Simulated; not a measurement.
**Ca2Ga: before and after**

All numbers below come from DFT PBE, scalar-relativistic, plane waves, PAW. Settings: cutoff 420 eV, Γ-centred meshes no coarser than 0.19 Å⁻¹ for metals and 0.3 Å⁻¹ for insulators (2π included), Gaussian smearing.

The start was the cuprite type (Pn-3m, No. 224), relaxed within its symmetry. A cell of 6 atoms (1 times the primitive one) was then disturbed at random, relaxed without symmetry and relaxed once more on a fine mesh. For metals, differences of a few meV/atom aren't resolved.

Before:

Space group Pn-3m:1 (No. 224). a = 6.483 Å, b = 6.483 Å, c = 6.483 Å, α = 90.00°, β = 90.00°, γ = 90.00°
```csv
atom,site,symmetry,x,y,z
Ca,4b,.-3m,0.2500,0.2500,0.2500
Ga,2a,-43m,0.0000,0.0000,0.0000
```

After:

```
Ca Ga
1.0
     4.72491    0.00000    0.00000
     0.00000    4.72491    0.00000
     0.00000    0.00000    8.31338
Ca Ga
4 2
Direct
  0.00000 0.00000 0.00000
  0.00000 0.50000 0.62783
  0.50000 0.50000 0.00000
  0.50000 0.00000 0.37217
  0.50000 0.00000 0.74985
  0.00000 0.50000 0.25015
```

Is this a distortion of the same structure or a reconstruction, and what lowers the energy?

A reconstruction, from Pn-3m (No. 224) to P4/nmm (No. 129). Ca–Ca bonds form, at 3.34 Å where the closest pair was 4.58 Å apart; each Ca has on average 4.5 Ga contacts in place of 2, longer on average (2.81 → 3.30 Å).

What does it gain?

550 meV/atom, with the volume going from 45.42 to 30.93 Å³/atom. Against the elements the energy goes from 0.30 to -0.25 eV/atom.

Cost: 4 runs of about 21 core-minutes in all, on Intel Xeon (Skylake/Cascade Lake) (shared hosts).